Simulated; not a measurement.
AlGaO3 on the sites of the corundum structure (relaxed group R32) was relaxed with 3 functionals in a plane-wave code, cell and atoms free, the symmetry of the start kept (meshes: PBE 6×6×6, r2SCAN 6×6×6, PBEsol 6×6×6). Simulation only: spin-unpolarised, and no claim that this is the phase found in nature.

The PBEsol result:
```xyz
10
Lattice="2.4454 1.4119 4.4085 -2.4454 1.4119 4.4085 0.0000 -2.8237 4.4085" Properties=species:S:1:pos:R:3 pbc="T T T"
Al    0.0000    0.0000    5.2486
Al    0.0000    0.0000    7.9770
Ga    0.0000    0.0000   11.8428
Ga    0.0000    0.0000    1.3828
O    -1.4368    0.0000    6.6128
O     1.6726    0.0734    4.4085
O     0.7184    1.2443    6.6128
O     0.7184   -1.2443    6.6128
O    -0.7728   -1.4852    4.4085
O    -0.8999    1.4119    4.4085
```

Space group R32 (No. 155), trigonal; conventional cell a = 4.891 Å, c = 13.226 Å, 9.13 Å³ an atom. Al has 6 O at 1.87–1.98 Å; Ga has 6 O at 1.92–2.07 Å; O has 2 Ga at 1.92 Å and 2 Al at 1.98 Å; O has 2 Al at 1.87 Å and 2 Ga at 2.07 Å.

Task: Order the functionals by the relaxed volume, smallest first.
A. r2SCAN
B. PBEsol
C. PBE

Result: A (9.07 Å³/atom), B (9.13 Å³/atom), C (9.40 Å³/atom).

Task: How does the cell change with r2SCAN?

Result: a = 4.876 Å, c = 13.211 Å; the volume differs by -0.7 % from PBEsol's. Around Al lie 6 O at 1.87–1.98 Å; around Ga lie 6 O at 1.91–2.07 Å; around O lie 2 Ga at 1.91 Å and 2 Al at 1.98 Å (further sites aren't listed).

Task: What lattice does PBE give?

Result: a = 4.937 Å, c = 13.364 Å; the volume differs by +3.0 % from PBEsol's. Al is surrounded by 6 O at 1.89–2.00 Å; Ga is surrounded by 6 O at 1.94–2.10 Å; O is surrounded by 2 Ga at 1.94 Å and 2 Al at 2.00 Å (further sites aren't listed).

Task: Held at the r2SCAN cell, what mean stress does PBE find, and does its sign point to its own minimum?

Result: Yes. PBE +8.54 GPa, and its relaxed volume is +3.7 % from r2SCAN's. Compression counts positive, so a positive stress asks for a larger cell.

Wall time of the runs with 10 atoms in the input: PBE band structure, 11 s; PBEsol relaxation, 38 s; PBE relaxation, 49 s; r2SCAN relaxation, 65 s. They ran on 2 threads of AMD EPYC 7R13 (Zen 3). Launch command: `dft run input.yaml --threads 2 --pin off --max-ram 29491MiB --backend cpu --events-out ev --progress --plain --runs-dir out`. This isn't a like-for-like benchmark. The hosts were shared with other jobs. The program was a development build.
